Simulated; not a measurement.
# CdO: pressure against volume scale

All results are calculated. Periodic Kohn-Sham DFT of a crystal at fixed atoms, scaled to volume_scale times the given cell; pressure positive in compression, energy less spherical unpolarised free atoms, largest_vzz the field gradient of largest size among the nuclei.

The cell before it is scaled or strained (space group Pm-3m, No. 221):
```
CELL_PARAMETERS angstrom
2.93250 0.00000 0.00000
0.00000 2.93250 0.00000
0.00000 0.00000 2.93250
ATOMIC_POSITIONS crystal
Cd 0.00000 0.00000 0.00000
O 0.50000 0.50000 0.50000
```

Settings of every row: method frozen-core PAW; functional PBE; relativity scalar; k mesh 13x13x13; filling fermi-dirac; smearing width 0.03 eV; wave cutoff 420 eV; paw set soft_2.

Atom start moment: 0 on all atoms.

Limits: the cell comes from a prototype or a list of computed structures and needn't be the stable phase.

| row | volume scale | V (Å³/atom) | pressure (GPa) |
| --- | --- | --- | --- |
| 1 | 0.96 | 12.105 | 5.792 |
| 2 | 0.98 | 12.357 | ? |
| 3 | 1 | 12.61 | -0.011 |
| 4 | 1.02 | 12.861 | -2.437 |
| 5 | 1.04 | 13.113 | -4.591 |

Question: what pressure should row 2 give?

Worked fit of pressure. Take u = (V_r/V)^(2/3) − 1 with V_r = 12.736 Å³ an atom, which is twice the finite (Eulerian) strain; such expansions in the strain, on which the Birch-Murnaghan equation of state is built, carry the rest volume and the bulk modulus. The shown rows have u = 0.03446, 0.00665, -0.00649, -0.01926. Least squares give pressure = −1.2642 + 184.247 × u + 595.57 × u² GPa; a straight line predicts inner rows, each left out in turn, worse (root mean square 0.26 against 0.0044 GPa). The rows lie off it by 0.000, 0.002, -0.002, 0.001. The pressure vanishes at u = 0.0067, or V = 12.61 Å³ an atom, and there the bulk modulus at fixed shape and fractions is B = −V dP/dV = (2/3)(1 + u) dP/du = 129 GPa. The withheld row has u = 0.02034, so the fit gives −1.2642 + 184.247 × (0.02034) + 595.57 × (0.02034)² = 2.730 GPa.

The calculation gave 2.719 GPa. The fit lies 0.011 GPa (0.11 % of the column's range) above it; its largest miss of a shown row is 0.002 GPa.

Run times: 5 timed runs behind this (inputs of 2 atoms) needed 2.5 to 10 s of wall time each (median 2.9 s), on one thread of Arm Neoverse V2. Launch command: `dft run input.yaml --threads 1 --pin off --max-ram 2048MiB --backend cpu --events-out ev --progress --plain --runs-dir out`. The hosts were shared, and the program was a development build.
